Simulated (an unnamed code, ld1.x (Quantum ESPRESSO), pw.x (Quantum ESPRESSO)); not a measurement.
## Equation-of-state test of one PAW potential (Zr)

ld1.x (Quantum ESPRESSO) 7.5 input, shortened:

```
&input
   title='Zr', zed=40., rel=1, dft='PBE', iswitch=3,
   config='[Kr] 4d2 4f-2 5s2 5p0'
 /
 &inputp
   pseudotype=3, lpaw=.true., tm=.true., lloc=3,
   nlcc=.true., rcore=1.80,
   which_augfun='BESSEL', rmatch_augfun=1.75
 /
7
4S  1  0   2.00   0.00  1.60  1.80  0.0
5S  2  0   2.00   0.00  1.60  1.80  0.0
4P  2  1   6.00   0.00  1.95  2.50  0.0
5P  3  1   0.00   0.00  1.95  2.50  0.0
4D  3  2   2.00   0.00  2.20  2.70  0.0
4D  3  2   0.00   2.45  2.20  2.70  0.0
4F  4  3  -2.00   0.30  2.65  2.65  0.0
 &test
   configts(1)='4s2 4p6 4d2 5s2 5p0'
 /
```

Atomic tests: cutoffs needed: 18 Ry and 30 Ry (the cutoffs (Ry, on a coarse ladder) from which the occupation-weighted sum of valence levels, in a spherical-Bessel basis at the reference potential, stays within 10 and 1 mRy of its value at 400 Ry); ghost test: no extra level below or beside the all-electron valence levels (s, p, d, f tested) (spherical-Bessel basis up to 400 Ry, 20 bohr box); configuration tests: test run stopped at test 6 of 7 (negative rho).

Crystal test: bcc Zr in pw.x 7.5, no spin, 13³ k-points, Fermi–Dirac smearing 0.01 Ry, cutoffs 40/320 Ry. The reference is all-electron LAPW (unnamed code) with the same functional, mesh and smearing; V0 and B0 come from Birch–Murnaghan fits to the pressures at five volumes. Errors are pseudo minus all-electron; Δ is the rms difference of the E(V) curves that follow from these fits, minima aligned, over ±6 % about the mean V0. Mesh and smearing are coarse, so the numbers serve the comparison and aren't converged zero-temperature values; the lattice is a test structure that the element need not adopt.

```json
{"V (Å³/atom)": "21.920", "P all-electron (GPa)": "4.41", "P pseudo (GPa)": "4.28"}
{"V (Å³/atom)": "22.497", "P all-electron (GPa)": "1.91", "P pseudo (GPa)": "1.77"}
{"V (Å³/atom)": "23.074", "P all-electron (GPa)": "-0.34", "P pseudo (GPa)": "-0.48"}
{"V (Å³/atom)": "23.651", "P all-electron (GPa)": "-2.37", "P pseudo (GPa)": "-2.50"}
{"V (Å³/atom)": "24.228", "P all-electron (GPa)": "-4.19", "P pseudo (GPa)": "-4.32"}
```

All-electron: a0 = 3.582 Å (V0 = 22.98 Å³/atom), B0 = 86.4 GPa.

Pseudopotential: mean pressure error (GPa): -0.13; a0 (Å): 3.580; a0 error (%): -0.05; B0 error (%): +0.4; Δ (meV/atom): 0.7. Atomic configuration tests: test run stopped at test 6 of 7 (negative rho).

Question: At the middle volume, how do free energy and pressure move when the wave cutoff is lowered (ecutrho held at 320 Ry)?

Answer:

| cutoff (Ry) | shift of F (meV/atom) | shift of P (GPa) |
| --- | --- | --- |
| 18 | +315.4 | -9.36 |
| 24 | +28.3 | -0.33 |
| 32 | +7.8 | -0.29 |

The run at the middle volume (84 k-points, 9 iterations) took about 16 s on one core of a shared host (Neoverse-V1, 64 threads, 495 GiB, load 11).
